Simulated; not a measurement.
**ZnGaSiH: reading a single point**

```yaml
crystal:
  lattice:
    - [3.82999, 0.00000, 0.00000]
    - [-1.91499, 3.31687, 0.00000]
    - [0.00000, 0.00000, 4.69259]
  atoms:
    - { symbol: Zn, position: [0.00000, 0.00000, 0.00000] }
    - { symbol: H, position: [0.66670, 0.33330, 0.87590] }
    - { symbol: Si, position: [0.33330, 0.66670, 0.45550] }
    - { symbol: Ga, position: [0.66670, 0.33330, 0.54230] }
```

Level: PBE, no spin polarisation; 420 eV; 10×10×7 Γ-centred mesh; gaussian occupations (width 0.2378 eV); the program, fixed geometry.

**Question.** Where is the largest force?

**Answer.** The largest is on Si3: 1.85 eV/Å, components (0.00, 0.00, -1.85). It makes 100° with the line to a nearest neighbour, Ga4 at 2.25 Å.

**Question.** What does the stress say?

**Answer.** The pressure is 10.8 GPa (compression positive), so with the atoms held at these fractions the cell would first expand; the forces are large, so a full relaxation may end otherwise. The principal stresses 6.4, 13.0, 13.0 GPa differ, so its shape would change too.

**Question.** Metal or insulator?

**Answer.** It is a metal, with about 0.98 states/eV a cell as the mean within 0.25 eV of the Fermi level, mostly Si p (49 %), Zn s (17 %) and Ga p (14 %).

**Question.** What do density and ELF say about some of the short contacts?

**Answer.** H–Ga at 1.57 Å: least valence density 0.71 e/Å³ and ELF 0.48 there. Zn–H at 2.29 Å: least valence density 0.18 e/Å³ and ELF 0.23 there. Si–Ga at 2.25 Å is left out, since its least density falls inside a PAW sphere. These are pseudo-fields; inside the PAW spheres they differ from the all-electron ones.

Origin: a known structure type with other elements, at an estimated volume, so it need not be a known compound. Caveats: atoms or cell far from equilibrium; wide smearing.

The run behind this (4 atoms in its input) took 41 s on one thread (processor not recorded). Command: `dft run input.yaml --threads 1 --pin off --max-ram 2560MiB --backend cpu --events-out ev --progress --plain --runs-dir out`. The program was a development build.
